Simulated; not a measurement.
LuBi: all-electron results

```
CELL_PARAMETERS angstrom
0.00000 3.11766 3.11766
3.11766 0.00000 3.11766
3.11766 3.11766 0.00000
ATOMIC_POSITIONS crystal
Lu 0.00000 0.00000 0.00000
Bi 0.50000 0.50000 0.50000
```

Atom numbers follow the list: Lu1, Bi2.

The cell was built from the rocksalt type and relaxed in the same program, and has space group Fm-3m; it needn't be a known or the stable phase.

Spin–orbit coupling is left out, though it moves levels of the heavy atoms by tenths of an eV or more.

Methods: DFT, PBE, all-electron LAPW, scalar-relativistic; DFT, PBE, PAW with the program's default frozen-core files, scalar-relativistic.

For LAPW: a Γ-centred 10×10×10 k mesh, Fermi–Dirac smearing of 0.08 eV, basis error target 0.5 meV/atom, no spin polarisation. PAW takes a cutoff of 420 eV at this cell. The runs share mesh, smearing and spin set-up. Values come from LAPW unless marked.

```yaml
Pressure_at_this_cell: 0.0 kbar
Volume_per_atom: 30.30 Å³
```

Problem. Band gap: what does the calculation give?

Solution. none: bands cross the Fermi level, a metal.

Problem. Predict this quantity. Bader charges (from the PAW run).

Solution. Lu1 +1.54, Bi2 -1.54 e.

Problem. Löwdin charges (with 0.05 e of the cell spilling out of the atomic basis, so their sizes and signs hang on that basis): what does the calculation give?

Solution. Lu1 0.45, Bi2 -0.40 e.

Problem. Predict this quantity. Density of states at the Fermi level (0.2 eV bin).

Solution. 0.25 states/eV per cell.

Of two timed runs behind this (inputs of 2 atoms), the shorter took 26 s of wall time and the longer 47 s, on one thread of Intel Xeon Platinum 8259CL (Skylake/Cascade Lake). Launch command: `dft run input.yaml --threads 1 --pin off --max-ram 2048MiB --backend cpu --events-out ev --progress --plain --runs-dir out`. The hosts were shared, so the times are rough. The program was a development build.
